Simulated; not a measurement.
HgSb (zincblende structure)

Computed with an electronic-structure code (plane waves, PAW, 420 eV cutoff): PBEsol, scalar-relativistic, no spin polarisation, 10×10×10 k-mesh, Gaussian smearing of 0.05 eV; PAW files: the program's generated set soft_2.

Space group F-43m (No. 216). a = 6.403 Å, b = 6.403 Å, c = 6.403 Å, α = 90.00°, β = 90.00°, γ = 90.00°
```tsv
atom	site	symmetry	x	y	z
Hg	4a	-43m	0.0000	0.0000	0.0000
Sb	4d	-43m	0.2500	0.2500	0.7500
```

The structure was built from a prototype; whether the compound forms in it isn't claimed.

Cell and atoms are those of this level's equilibrium.

The run used a cell of 2 atoms; the mesh refers to it.

```json
{
 "Volume": "32.81 Å³/atom",
 "Band gap": "zero (metallic)",
 "Bulk modulus (Birch–Murnaghan)": "45 GPa"
}
```

Fill in the density of states at the Fermi level (PBEsol).

0.70 states/(eV·atom).

Fill in the formation energy from the elements (0 K, uncorrected) (PBEsol).

0.24 eV/atom (unstable against the elements).

With 35 valence electrons in the calculation's cell and no magnetic order, the bands, two electrons each, can't all be full or empty: band theory demands a metal.

For elements this heavy, spin–orbit coupling would shift levels and gaps; it isn't included here. Spin polarisation wasn't tried.

Cost: 5 of the runs behind this (PBEsol single point; inputs of 2 atoms) needed 2.8 to 15 s of wall time each (median 2.9 s), on 4 threads (processor not recorded). The program was a development build.
